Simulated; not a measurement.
# HfSi2 (ZrSi2 type): response to moved atoms and strain

How does HfSi2 (ZrSi2 type) push back when it is distorted? Each run changes the relaxed cell in one way.

Computed with an electronic-structure code (DFT PBE with spin–orbit coupling, plane waves, PAW, unless a step's input says otherwise).

1 further run of the same task is left out (for a known fault of the program). Runs told in other sessions of the task aren't counted.

## (1) The system as given

It takes space group Cmcm (No. 63, orthorhombic). The conventional cell has a = 3.671 Å, b = 14.590 Å, c = 3.665 Å, α = 90.00°, β = 90.00°, γ = 90.00°. Hf (site symmetry m2m) is surrounded by 10 Si at 2.70 to 2.97 Å. Around Si (site symmetry m2m) lie 2 Si at 2.42 Å and 6 Hf at 2.70 to 2.97 Å. Si (site symmetry m2m) is surrounded by 4 Si at 2.59 Å and 4 Hf at 2.79 to 2.80 Å.

Coordinates:

```cif
data_structure
_symmetry_space_group_name_H-M 'P 1'
_symmetry_Int_Tables_number 1
_cell_length_a 7.5224
_cell_length_b 7.5224
_cell_length_c 3.6653
_cell_angle_alpha 90.000
_cell_angle_beta 90.000
_cell_angle_gamma 151.753
_cell_volume 98.16
loop_
_atom_site_label
_atom_site_type_symbol
_atom_site_fract_x
_atom_site_fract_y
_atom_site_fract_z
_atom_site_occupancy
Hf1 Hf 0.60545 0.39455 0.25000 1
Hf2 Hf 0.39455 0.60545 0.75000 1
Si1 Si 0.94574 0.05426 0.25000 1
Si2 Si 0.05426 0.94574 0.75000 1
Si3 Si 0.25008 0.74992 0.25000 1
Si4 Si 0.74992 0.25008 0.75000 1
```

This cell comes from an earlier session at PBE with spin–orbit coupling: 16.360 Å³/atom at 0.00 GPa, on a 8×8×8 mesh.

The changes: atom 3 (Si) moved 0.12 Å along z; strain e5 = +0.01, atoms carried along.

## (2) Atom 3 (Si) moved 0.12 Å along z

File input.yaml:

```yaml
crystal:
  lattice:
    - [1.8355485571, -7.2950033882, 0.0]
    - [1.8355485571, 7.2950033882, 0.0]
    - [0.0, 0.0, 3.6653296695]
  atoms:
    - { symbol: Hf, position: [0.6054466877, 0.3945533123, 0.25] }
    - { symbol: Hf, position: [0.3945533123, 0.6054466877, 0.75] }
    - { symbol: Si, position: [0.9457439404, 0.0542560596, 0.2827392106] }
    - { symbol: Si, position: [0.0542560596, 0.9457439404, 0.75] }
    - { symbol: Si, position: [0.2500769462, 0.7499230538, 0.25] }
    - { symbol: Si, position: [0.7499230538, 0.2500769462, 0.75] }
basis:
  ecutwfc: 420
  ecutrho_ratio: 4
kpoints:
  mp_grid: { grid: [8, 8, 8] }
hamiltonian:
  xc: pbe
scf:
  occupations: { method: gaussian, width: 0.05 }
output:
  forces: true
  stress: true
  eigenvalues: true
  populations: true
  write_density: true
  write_potential: true
  elf: true
  volumetric_format: npy
magnetization:
  noncollinear: true
  spin_orbit: true
```

The run is started by

```console
$ dft run input.yaml --threads 4 --pin off --max-ram 7168MiB --backend cpu --events-out ev --progress --plain --runs-dir out
```

After this run come: Strain e5 = +0.01, atoms carried along.

Before running it: what results should come out? Wanted: for each run, change; change of free energy; largest force; largest change of stress.

As calculated:

| change | change of free energy (meV/atom) | largest force (eV/Å) | largest change of stress (GPa) |
| --- | --- | --- | --- |
| atom 3 (Si) moved 0.12 Å along z | 16.24 | 1.633 | 0.54 |
| strain e5 = +0.01, atoms carried along | 0.64 | 0.007 | 1.25 |

Moving atom 3 by 0.12 Å meets a restoring force of 1.633 eV/Å along the move, a force constant of about 13.6 eV/Å². The strain e5 = +0.01 changes that stress component by -1.25 GPa (compression positive), a ratio of 125 GPa; that is a secant over a finite strain with the atoms carried along, not the elastic constant. No change lowers the energy by more than 0.5 meV/atom; other distortions weren't tried.

Time and hardware: 3 timed runs behind this (inputs of 6 atoms) took 53 s to 5 min of wall time each, on 4 threads of AMD EPYC 7R43 (Zen 3). The hosts were shared with other jobs. The program was a development build.
